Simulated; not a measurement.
How the functional changes LuAsO₄ (zircon start)

The compound was started in one structure type and brought to zero pressure at each level (plane-wave PAW code unnamed, Gaussian smearing of 0.05 eV, scalar-relativistic unless SOC, spin–orbit coupling, is named).

Whether the compound forms in this structure isn't claimed.

The cell at PBE (neighbours within 15 % of each site's shortest distance, so a longer bond may be listed from one end only): The structure is tetragonal, space group I4_1/amd (No. 141). Conventional cell: a = 7.050 Å, b = 7.050 Å, c = 6.290 Å, α = 90.00°, β = 90.00°, γ = 90.00°. Around As (site symmetry -4m2) lie 4 O at 1.71 Å. Lu (site symmetry -4m2) has 8 O at 2.28 to 2.39 Å as nearest neighbours. Around O (site symmetry m) lie 1 As at 1.71 Å.

| level | cutoff (eV) | k-mesh | final group | a (Å) | c (Å) | V (Å³/atom) | gap (eV) | B0 (GPa) | E_f (eV/atom) |
| --- | --- | --- | --- | --- | --- | --- | --- | --- | --- |
| PBE | 420 | 6×6×6 | I4_1/amd | 7.050 | 6.290 | 13.02 | 3.67 | 125 | -2.32 |
| r²SCAN | 500 | 4×4×4 | I4_1/amd | 6.957 | 6.234 | 12.57 | 4.72 | 148 | – |

Volumes against PBE: r²SCAN −3.5 %. r²SCAN widens the gap by 1.05 eV over PBE, as meta-GGAs in the generalised Kohn–Sham scheme often do.

Spin–orbit coupling is left out, which matters for the heaviest elements here. The PAW datasets were made for PBE. The gaps are differences of one-electron levels. E_f is the formation energy from the elements run alike, at 0 K, without zero-point energy or any correction for the binding of gas molecules or dispersion between the molecules, chains or layers of the solid elements; it is good to about 0.01 eV/atom as a calculation.

All runs used the PAW datasets of the set soft_2.

Wall-clock times with 12 atoms in the input, where recorded: PBE fixed-volume relaxation (7 runs), 17 to 30 s each; r2SCAN fixed-volume relaxation (5 runs), 19 to 27 s each; PBE single point, 22 s; r2SCAN single point, 24 s. They ran on 4 threads of Intel Xeon Gold 6455B (Sapphire Rapids) or Intel Xeon Platinum 8488C (Sapphire Rapids). This isn't a like-for-like benchmark. The hosts were shared with other jobs. The program was a development build.
